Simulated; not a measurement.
# CrO2, rutile type: one geometry, two states

An SCF can end in more than one state. Here CrO2, rutile type, a borrowed structure type, volume estimated, is run from each state found earlier: which lies lowest, and what else changes?

Computed, not measured: unnamed code, DFT, PBE, with U_eff = 2.82 eV on atom 1 d, U_eff = 2.82 eV on atom 2 d, plane waves, PAW.

## (1) The structure

The structure is tetragonal, space group P4_2/mnm (No. 136). Conventional cell: a = 4.394 Å, b = 4.394 Å, c = 2.889 Å, α = 90.00°, β = 90.00°, γ = 90.00°. Cr (site symmetry mmm) is surrounded by 6 O at 1.89 Å. Around O (site symmetry m2m) lie 3 Cr at 1.89 Å.

As a file:

```xyz
6
Lattice="4.3942 0.0000 0.0000 0.0000 4.3942 0.0000 0.0000 0.0000 2.8885" Properties=species:S:1:pos:R:3 pbc="T T T"
Cr    0.0000    0.0000    0.0000
Cr    2.1971    2.1971    1.4443
O     1.3358    1.3358    0.0000
O     3.0584    3.0584    0.0000
O     3.5329    0.8613    1.4443
O     0.8613    3.5329    1.4443
```

The states: A, Cr1 up, Cr2 down (collinear spin); B, Cr1 up, Cr2 up (collinear spin). Each run reads its own saved solution as saved_state.

## (2) Run from state A

Input file input.yaml:

```yaml
crystal:
  lattice:
    - [4.39419489, 0.0, 0.0]
    - [0.0, 4.39419489, 0.0]
    - [0.0, 0.0, 2.88853138]
  symmetry: { detect: false, time_reversal: true }
  atoms:
    - { symbol: Cr, position: [0.0, 0.0, 0.0], spin: 2.0 }
    - { symbol: Cr, position: [0.5, 0.5, 0.5], spin: -2.0 }
    - { symbol: O, position: [0.304, 0.304, 0.0] }
    - { symbol: O, position: [0.696, 0.696, 0.0] }
    - { symbol: O, position: [0.804, 0.196, 0.5] }
    - { symbol: O, position: [0.196, 0.804, 0.5] }
kpoints:
  mp_grid: { grid: [5, 5, 8], shift: [0, 0, 0] }
magnetization:
  spin_polarized: true
scf:
  occupations: { method: fermi_dirac, width: 0.0447 }
  lower_state_search: "off"
  max_iter: 200
hamiltonian:
  pseudopotentials: { kind: paw }
  xc: pbe
  hubbard:
    projectors: all-electron-ortho-atomic
    sites: [{ l: d, u_eff: 2.82, site: 0 }, { l: d, u_eff: 2.82, site: 1 }]
basis:
  ecutwfc: 420
  fft_grid_basis: typed
output:
  forces: true
  stress: true
  eigenvalues: true
  bader: true
  populations: true
  elf: true
  write_potential: true
  volumetric_format: npy
  dos:
    e_range: [-12, 8]
    de: 0.05
    projected: { site_lists: { Cr: [Cr], O: [O] } }
checkpoint:
  read: saved_state
```

What it wrote (excerpt; [...] marks lines left out):

```text
Warning: checkpoint.read: basis.xc_grid differs: saved 1, current 2 (points along each axis for each point of the dense box; where the key is left out runs that use forces, runs that use the stress, dielectric runs by a finite field, finite-displacement phonons, runs of [...]
Warning: RAYON_NUM_THREADS=1 ignored (pool sized by the plan → 1); use --threads N
Cr: projections on atomic orbitals take those of the free atom [Ne] 3s2 3p6 3d5 4s1, of charge +0.00 (hamiltonian.pseudopotentials.projection_atoms); the dataset's partial waves leave at most 7.0e-7 of an orbital's norm unspanned inside its sphere
O: projections on atomic orbitals take those of the free atom [He] 2s2 2p4, of charge +0.00 (hamiltonian.pseudopotentials.projection_atoms); the dataset's partial waves leave at most 1.9e-8 of an orbital's norm unspanned inside its sphere
[...]
Pseudopotentials: kind: paw
Pseudopotential: Cr, paw, valence charge 14, recommended cutoff 420 eV (normal), Cr.paw
Pseudopotential: O, paw, valence charge 6, recommended cutoff 420 eV (normal), O.paw
Functional definition: PBE
[...]
Crystal: 6 atoms, lattice volume = 55.775 Å³
Basis set: ecut = 420 eV, 1073 PW (Γ), exchange–correlation on 60×60×40 points (8 copies of the dense FFT grid, shifted against one another)
Bands: 34, of which v1, the nominal top of the filled ones, is band 26 counted from 1 (25 counted from 0)
Symmetry: 1 space group operations
k-points: 101 of 200 (time reversal used)
[...]
Starting moments: Σ|m| = 4 μB on 2 of 6 sites; this step starts from the density that it was given
[...]
Free energy (F): -9021.476098 eV
[...]
E sigma→0 (E₀):  -9021.472143 eV
Entropy (-TS):   -0.007911 eV (-1.318 meV/atom)
Fermi energy:    10.740092 eV
[...]
--- Forces (eV/Å), atoms counted from 1 ---
  atom   1  Cr     0.00000000     0.00000000    -0.00000000
  atom   2  Cr     0.00000000    -0.00000000     0.00000000
  atom   3  O     -0.15545086    -0.15545209     0.00139568
  atom   4  O      0.15545086     0.15545209    -0.00139568
  atom   5  O     -0.54959951     0.54959928     0.00000353
  atom   6  O      0.54959951    -0.54959928    -0.00000353
[...]
--- Stress (GPa, compression-positive) ---
       11.354210       1.486578      -0.007864
        1.486584      11.354222      -0.007811
       -0.007815      -0.007757      16.635039
  P = ⅓ Tr σ = 13.1145 GPa (131.145 kbar)
--- Band table (eV; the first three rows and the last of 202) ---
[...]
Occupation matrices written to <dir>
--- Löwdin populations: 6 sites ---
  site symbol       q [e]    m [muB]
     0     Cr     12.6552     2.2091
     1     Cr     12.6309    -1.7832
     2      O      6.6250    -0.0285
     3      O      6.6250    -0.0285
     4      O      6.6153    -0.0713
     5      O      6.6153    -0.0713
  spilling = 0.004488 (of n_electrons = 52.000000)
--- Bader charges: 6 sites ---
  site symbol  charge [e]  shift [e]    m [muB]
     0     Cr      2.0080     0.0046     2.1402
     1     Cr      2.0469     0.0047    -1.7666
     2      O     -1.0173     0.0023    -0.0341
     3      O     -1.0173     0.0023    -0.0341
     4      O     -1.0101     0.0023    -0.0378
     5      O     -1.0101     0.0023    -0.0378
  estimated error of the sums over rays = 3.0e-4 e
```

Wall time 3.3 min (1 thread of an Arm CPU, shared host); peak memory 0.65 GiB.

## (3) State A: levels and charges

Counts of states in windows (eV from the Fermi level; tetrahedra), total and projected:

```csv
from,to,total,up,down,Cr d,O p
-8.0,-7.0,0.10,0.05,0.05,0.04,0.06
-7.0,-6.0,2.49,1.18,1.31,0.84,1.56
-6.0,-5.0,4.77,2.44,2.33,1.35,3.28
-5.0,-4.0,3.86,1.94,1.92,1.08,2.66
-4.0,-3.0,5.06,2.55,2.51,1.01,3.87
-3.0,-2.0,4.46,2.13,2.32,1.03,3.32
-2.0,-1.0,4.32,2.13,2.18,1.31,2.91
-1.0,0.0,2.90,1.62,1.27,1.26,1.56
0.0,1.0,1.73,0.92,0.82,1.03,0.66
1.0,2.0,0.67,0.39,0.28,0.45,0.20
2.0,3.0,3.72,2.20,1.51,2.88,0.57
3.0,4.0,4.31,1.80,2.51,3.22,0.77
```

Gathered by element (positive charge: electrons given up): Löwdin charges also hold the electrons that the projection spills.

```csv
element,atoms,Bader charge (e),Bader volume (Å³),Löwdin charge (e),"Bader moment, size (μB)"
Cr,2,+2.01 to +2.05,6.8,+1.35 to +1.37,1.77 to 2.14
O,4,-1.02 to -1.01,10.6,-0.62,0.03 to 0.04
```

The Löwdin projection spills 0.4 % of the electrons and depends on the orbitals chosen; where it disagrees with Bader's partition, neither is an observable.

Eigenvalues of the corrected shells' occupation matrices:

```csv
atom,shell,spin,eigenvalues
Cr1,d,up,0.38 0.39 0.61 0.89 0.98
Cr1,d,down,0.10 0.13 0.18 0.32 0.32
Cr2,d,up,0.11 0.16 0.29 0.34 0.34
Cr2,d,down,0.33 0.38 0.40 0.93 0.98
```

The main site moments: Cr1 up, Cr2 down.

## (4) State B: the run

input.yaml, as its differences from that of step 2:

```diff
@@ -5,6 +5,5 @@
     - [0.0, 0.0, 2.88853138]
-  symmetry: { detect: false, time_reversal: true }
   atoms:
     - { symbol: Cr, position: [0.0, 0.0, 0.0], spin: 2.0 }
-    - { symbol: Cr, position: [0.5, 0.5, 0.5], spin: -2.0 }
+    - { symbol: Cr, position: [0.5, 0.5, 0.5], spin: 2.0 }
     - { symbol: O, position: [0.304, 0.304, 0.0] }
@@ -15,2 +14,16 @@
   mp_grid: { grid: [5, 5, 8], shift: [0, 0, 0] }
+  band_path:
+    path:
+      - [0.0, 0.0, 0.0]
+      - [0.0, 0.5, 0.0]
+      - [0.5, 0.5, 0.0]
+      - [0.0, 0.0, 0.0]
+      - [0.0, 0.0, 0.5]
+      - [0.0, 0.5, 0.5]
+      - [0.5, 0.5, 0.5]
+      - [0.0, 0.0, 0.5]
+      - [0.0, 0.5, 0.0]
+      - [0.0, 0.5, 0.5]
+      - [0.5, 0.5, 0.0]
+    npoints: 6
 magnetization:
@@ -26,3 +39,3 @@
     projectors: all-electron-ortho-atomic
-    sites: [{ l: d, u_eff: 2.82, site: 0 }, { l: d, u_eff: 2.82, site: 1 }]
+    sites: [{ species: Cr, l: d, u_eff: 2.82 }]
 basis:
```

What it wrote (excerpt; [...] marks lines left out):

```text
Warning: checkpoint.read: basis.xc_grid differs: saved 1, current 2 (points along each axis for each point of the dense box; where the key is left out runs that use forces, runs that use the stress, dielectric runs by a finite field, finite-displacement phonons, runs of [...]
Warning: RAYON_NUM_THREADS=1 ignored (pool sized by the plan → 1); use --threads N
Cr: projections on atomic orbitals take those of the free atom [Ne] 3s2 3p6 3d5 4s1, of charge +0.00 (hamiltonian.pseudopotentials.projection_atoms); the dataset's partial waves leave at most 7.0e-7 of an orbital's norm unspanned inside its sphere
O: projections on atomic orbitals take those of the free atom [He] 2s2 2p4, of charge +0.00 (hamiltonian.pseudopotentials.projection_atoms); the dataset's partial waves leave at most 1.9e-8 of an orbital's norm unspanned inside its sphere
[...]
Pseudopotentials: kind: paw
Pseudopotential: Cr, paw, valence charge 14, recommended cutoff 420 eV (normal), Cr.paw
[...]
  atom   4  O      0.22907406     0.22907406     0.00000000
  atom   5  O     -0.22907406     0.22907406    -0.00000000
  atom   6  O      0.22907406    -0.22907406     0.00000000
[...]
--- Stress (GPa, compression-positive) ---
       12.223017       0.000000       0.000000
        0.000000      12.223017       0.000000
        0.000000       0.000000      17.757498
  P = ⅓ Tr σ = 14.0678 GPa (140.678 kbar)
--- Band table (eV; the first three rows and the last of 60) ---
[...]
Occupation matrices written to <dir>
--- Löwdin populations: 6 sites ---
  site symbol       q [e]    m [muB]
     0     Cr     12.6606     2.3766
     1     Cr     12.6606     2.3766
     2      O      6.6123    -0.2086
     3      O      6.6123    -0.2086
     4      O      6.6123    -0.2086
     5      O      6.6123    -0.2086
  spilling = 0.004415 (of n_electrons = 52.000000)
--- Bader charges: 6 sites ---
  site symbol  charge [e]  shift [e]    m [muB]
     0     Cr      2.0109     0.0046     2.2627
     1     Cr      2.0109     0.0046     2.2627
     2      O     -1.0055     0.0023    -0.1313
     3      O     -1.0055     0.0023    -0.1313
     4      O     -1.0055     0.0023    -0.1313
     5      O     -1.0055     0.0023    -0.1313
  estimated error of the sums over rays = 2.9e-4 e
```

It took 57 s on 1 thread of an Arm CPU, shared host; peak memory 0.44 GiB.

## (5) State B: levels and charges

Counts of states in windows (eV from the Fermi level; tetrahedra), total and projected:

```csv
from,to,total,up,down,Cr d,O p
-8.0,-7.0,0.31,0.31,0.00,0.12,0.18
-7.0,-6.0,2.54,1.99,0.55,0.86,1.60
-6.0,-5.0,4.89,2.07,2.82,1.28,3.46
-5.0,-4.0,4.06,1.94,2.11,1.09,2.84
-4.0,-3.0,5.50,3.01,2.50,1.29,4.03
-3.0,-2.0,4.19,1.84,2.35,1.00,3.10
-2.0,-1.0,4.25,2.60,1.65,1.52,2.63
-1.0,0.0,2.27,2.25,0.02,0.84,1.37
0.0,1.0,1.91,1.91,0.00,0.82,1.02
1.0,2.0,0.08,0.08,0.00,0.04,0.04
2.0,3.0,3.33,1.00,2.34,2.79,0.33
```

Gathered by element (positive charge: electrons given up): Löwdin charges also hold the electrons that the projection spills.

```csv
element,atoms,Bader charge (e),Bader volume (Å³),Löwdin charge (e),"Bader moment, size (μB)"
Cr,2,+2.01,6.8,+1.34,2.26
O,4,-1.01,10.5,-0.61,0.13
```

The Löwdin projection spills 0.4 % of the electrons and depends on the orbitals chosen; where it disagrees with Bader's partition, neither is an observable.

Occupation eigenvalues of the Hubbard shells:

```csv
atom,shell,spin,eigenvalues
Cr1,d,up,0.39 0.42 0.67 0.86 0.98
Cr1,d,down,0.10 0.13 0.14 0.30 0.30
Cr2,d,up,0.39 0.42 0.67 0.86 0.98
Cr2,d,down,0.10 0.13 0.14 0.30 0.30
```

The main site moments: Cr1 up, Cr2 up.

## (6) Comparison

```csv
state,free energy (meV/atom),largest site moment (μB),size of the net moment (μB/cell),gap (eV),pressure (GPa),largest force (eV/Å),SCF cycles
A,85.9,1.82,0.23,metal,13.1,0.78,20
B,0.0,1.92,4.00,half-metal,14.1,0.32,10
```

State B wins by 85.9 meV per atom over A. They differ in kind: A is a metal, B is a half-metal. At the same volume their pressures differ by 1.0 GPa. Every run converged, so convergence alone does not show that a state is the lowest.
